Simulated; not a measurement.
The calculation used an electronic-structure code, DFT PBE, scalar-relativistic, plane waves, PAW. Several structures of Ca2Si3N3 from a search were relaxed, and the powder pattern of one of them was computed from 10° to 70° in 2θ (λ = 1.5406 Å).

Cu Kα1 powder pattern (kinematic, no thermal factors).
```tsv
2θ (°)	relative intensity
17.36	14
20.86	40
21.11	27
22.62	17
22.86	5
26.17	74
27.26	77
27.46	72
33.70	61
33.86	70
35.13	5
36.39	100
36.85	81
37.47	69
37.92	45
40.58	3
41.00	15
41.21	22
41.35	15
42.45	7
42.99	11
43.41	1
43.94	2
44.33	10
45.37	29
45.76	41
46.18	29
46.69	17
49.47	21
49.59	7
50.55	39
51.02	33
51.48	3
51.83	2
53.84	17
56.24	11
56.68	12
57.01	2
57.55	8
58.32	1
58.36	3
58.47	1
58.65	8
58.97	16
60.07	8
60.60	14
60.91	4
63.05	6
63.46	3
63.77	14
64.28	31
64.58	7
65.78	14
66.49	9
66.68	11
66.73	16
67.03	19
67.39	8
67.88	8
67.98	2
68.61	3
68.76	5
69.25	13
69.54	9
```

Question: Which structure gives it?
A.

```cif
data_structure
_symmetry_space_group_name_H-M 'Amm2'
_symmetry_Int_Tables_number 38
_cell_length_a 10.2085
_cell_length_b 4.9341
_cell_length_c 8.4090
_cell_angle_alpha 90.000
_cell_angle_beta 90.000
_cell_angle_gamma 90.000
_cell_volume 423.56
loop_
_atom_site_label
_atom_site_type_symbol
_atom_site_symmetry_multiplicity
_atom_site_Wyckoff_symbol
_atom_site_fract_x
_atom_site_fract_y
_atom_site_fract_z
_atom_site_occupancy
Ca1 Ca 4 c 0.81781 0.50000 0.90543 1
Si1 Si 4 c 0.85575 0.50000 0.58831 1
Si2 Si 2 a 0.00000 0.50000 0.25029 1
N1 N 4 c 0.13515 0.50000 0.38474 1
N2 N 2 a 0.00000 0.50000 0.71279 1
```

B.

```cif
data_structure
_symmetry_space_group_name_H-M 'Fmm2'
_symmetry_Int_Tables_number 42
_cell_length_a 6.8294
_cell_length_b 7.2698
_cell_length_c 10.7494
_cell_angle_alpha 90.000
_cell_angle_beta 90.000
_cell_angle_gamma 90.000
_cell_volume 533.69
loop_
_atom_site_label
_atom_site_type_symbol
_atom_site_symmetry_multiplicity
_atom_site_Wyckoff_symbol
_atom_site_fract_x
_atom_site_fract_y
_atom_site_fract_z
_atom_site_occupancy
Ca1 Ca 8 c 0.50000 0.28220 0.92353 1
Si1 Si 8 d 0.71165 0.00000 0.71714 1
Si2 Si 4 a 0.00000 0.00000 0.61147 1
N1 N 8 d 0.73740 0.00000 0.87235 1
N2 N 4 a 0.50000 0.00000 0.63272 1
```

C.

```cif
data_structure
_symmetry_space_group_name_H-M 'R32:H'
_symmetry_Int_Tables_number 155
_cell_length_a 7.0192
_cell_length_b 7.0192
_cell_length_c 8.4448
_cell_angle_alpha 90.000
_cell_angle_beta 90.000
_cell_angle_gamma 120.000
_cell_volume 360.33
loop_
_atom_site_label
_atom_site_type_symbol
_atom_site_symmetry_multiplicity
_atom_site_Wyckoff_symbol
_atom_site_fract_x
_atom_site_fract_y
_atom_site_fract_z
_atom_site_occupancy
Ca1 Ca 6 c 0.00000 0.00000 0.81985 1
Si1 Si 9 e 0.80674 0.80674 0.50000 1
N1 N 9 d 0.35927 0.02593 0.33333 1
```

Answer: A. Its strongest line, at 2θ = 36.39°, has d = λ/(2 sin θ) = 2.467 Å and is the (0 2 0) reflection of the conventional Amm2 cell with a = 10.209 Å, b = 4.934 Å, c = 8.409 Å. The others have their strongest lines at 25.4° (R32); 29.6° (Fmm2). In energy it lies 275 meV/atom above the lowest of those shown.

These are computed cells and needn't be stable.

Cost: 3 of the runs behind this (PBE cell relaxation; inputs of 8 atoms) took 87 s to 4.6 min of wall time each, on one thread of Arm Neoverse V1. Launch command: `dft run input.yaml --threads 1 --pin off --max-ram 2560MiB --backend cpu --events-out ev --progress --plain --runs-dir out`. The hosts were shared, so the times are rough. The program was a development build.
